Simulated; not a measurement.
The base level is DFT PBE, scalar-relativistic, plane waves, PAW. Cutoff 420 eV, Γ-centred meshes of about 0.25 Å⁻¹ or finer for metals and 0.3 Å⁻¹ for insulators (2π included), Gaussian smearing. No spin polarisation.

Structures of ZnSe7, relaxed with PBE:

A.

```
Zn Se
1.0
     3.86683    0.00000    0.00000
    -1.93342    3.34877    0.00000
     0.00000    0.00000   15.87686
Zn Se
1 7
Cartesian
  0.0000 0.0000 2.2636
  0.0000 0.0000 15.4716
  0.0000 2.2325 3.0681
  0.0000 2.2325 13.9279
  0.0000 0.0000 7.8782
  0.0000 2.2325 9.4148
  1.9334 1.1163 6.3634
  1.9334 1.1163 12.4073
```

B.

```
Zn Se
1.0
     3.55710   -3.63321    0.00000
     3.55710    3.63321    0.00000
     0.00000    0.00000    7.01555
Zn Se
1 7
Direct
  0.50000 0.50000 0.00000
  0.23568 0.76432 0.50000
  0.76432 0.23568 0.50000
  0.00000 0.50000 0.22046
  0.50000 0.00000 0.77954
  0.00000 0.50000 0.77954
  0.50000 0.00000 0.22046
  0.00000 0.00000 0.00000
```

C.

```
Zn Se
1.0
     5.59232    0.00000    0.00000
     0.00000    5.59232    0.00000
     0.00000    0.00000    5.59232
Zn Se
1 7
Direct
  0.50000 0.50000 0.50000
  0.00000 0.50000 0.50000
  0.50000 0.00000 0.50000
  0.50000 0.50000 0.00000
  0.00000 0.00000 0.00000
  0.50000 0.00000 0.00000
  0.00000 0.50000 0.00000
  0.00000 0.00000 0.50000
```

With PBE the energies per atom relative to A are: B +239 meV, C +25 meV.

**Question.** Does r2SCAN, as single points on these cells at 500 eV, keep the order?

**Answer.** The order stays A < C < B.

```json
{"cell": "A", "group": "P3m1", "coarse PBE screen (meV/atom, to 10)": "0", "PBE, fine mesh (meV/atom)": "0", "r2SCAN at the PBE cell (meV/atom)": "0", "r2SCAN pressure (GPa)": "-1.4", "gap PBE (eV)": "0.00", "gap r2SCAN (eV)": "0.00"}
{"cell": "B", "group": "Cmmm", "coarse PBE screen (meV/atom, to 10)": "230", "PBE, fine mesh (meV/atom)": "239", "r2SCAN at the PBE cell (meV/atom)": "283", "r2SCAN pressure (GPa)": "-1.3", "gap PBE (eV)": "0.00", "gap r2SCAN (eV)": "0.00"}
{"cell": "C", "group": "Pm-3m", "coarse PBE screen (meV/atom, to 10)": "160", "PBE, fine mesh (meV/atom)": "25", "r2SCAN at the PBE cell (meV/atom)": "45", "r2SCAN pressure (GPa)": "-1.5", "gap PBE (eV)": "0.00", "gap r2SCAN (eV)": "0.00"}
```

Energies count from A, gaps are read on the mesh, and pressure is positive in compression.

For metals, differences of a few meV/atom aren't resolved. Weakly bound directions are ill-defined at this level, which has no dispersion term (P3m1), and this can change margins and order among such cells. The zero gap of P3m1 may come from the functional, which often closes small gaps, or the cell may be a true semimetal. With atoms moved at random, A came back, yet its phonons dip to 23i cm⁻¹, so its stability is open. Other cells relaxed within their symmetry can be saddle points.

Wall times, where recorded: r2SCAN single point (3 runs, 8 atoms), 26 to 81 s each on one thread; PBE cell relaxation (3 runs, 8 atoms), 68 s to 4.7 min each on one thread; PBE phonon run, 26 min on 3 threads. They ran on Intel Xeon Platinum 8375C (Ice Lake). Launch command of the longest: `dft run input.yaml --threads 3 --pin off --max-ram 7680MiB --backend cpu --events-out ev --progress --plain --runs-dir out`. This isn't a like-for-like benchmark. The hosts were shared with other jobs. The program was a development build.
